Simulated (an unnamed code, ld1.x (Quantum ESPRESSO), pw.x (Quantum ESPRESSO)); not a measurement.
pw.x on diamond Cr: one setting changed

Potential: ultrasoft, ld1.x (Quantum ESPRESSO) 7.5, PBEsol; core [Ar], reference 3d5 4s1 4p0; waves: 4s (bound): rcut 2.30, rcutus 2.50 bohr; 4s channel at 0.55 Ry: rcut 2.30, rcutus 2.50 bohr; 4p (bound, empty): rcut 2.90, rcutus 3.90 bohr; 4p channel at 0.5 Ry: rcut 2.90, rcutus 3.90 bohr; 3d (bound): rcut 1.45, rcutus 1.80 bohr; 3d channel at 0.7 Ry: rcut 1.45, rcutus 1.80 bohr; local part: all-electron potential smoothed inside 2.55 bohr (lloc = -1); core correction: Bessel-smoothed model core inside 1.10 bohr; augmentation: PSQ, inside the norm-conserving radii.

The reference run (k-mesh 9³, cutoffs 60/480 Ry, Fermi–Dirac 0.01 Ry, mixing_beta 0.4, conv_thr 1e-9, no spin) gives -1.07 GPa at 15.783 Å³/atom, where all-electron LAPW gives 0.01 GPa. This run, with its own iteration cap, changes ecutrho/ecutwfc to 1, a wrong or extreme entry chosen on purpose.

```
&control
  calculation='scf', prefix='x', pseudo_dir='./', outdir='./tmp', tstress=.true., disk_io='none'
/
&system
  ibrav=0, nat=2, ntyp=1, ecutwfc=60, ecutrho=60, nbnd=14,
  occupations='smearing', smearing='fd', degauss=0.01
/
&electrons
  conv_thr=1e-09, mixing_beta=0.4, electron_maxstep=70
/
ATOMIC_SPECIES
Cr 1.0 Cr.UPF
CELL_PARAMETERS angstrom
  0.00000000 2.50839842 2.50839842
  2.50839842 0.00000000 2.50839842
  2.50839842 2.50839842 0.00000000
ATOMIC_POSITIONS crystal
Cr 0.0000 0.0000 0.0000
Cr 0.2500 0.2500 0.2500
K_POINTS automatic
9 9 9 0 0 0
```

```bash
pw.x < Cr.scf.in > Cr.scf.out
```

Question: How does the run end?

Answer: It stops with "set_cutoff: ecutrho <= ecutwfc?!?".

```
Error in routine set_cutoff (1):
     ecutrho <= ecutwfc?!?
```

The run took about 0.1 s on one core of a shared host (Neoverse-V1, 32 threads, 247 GiB, load 34).
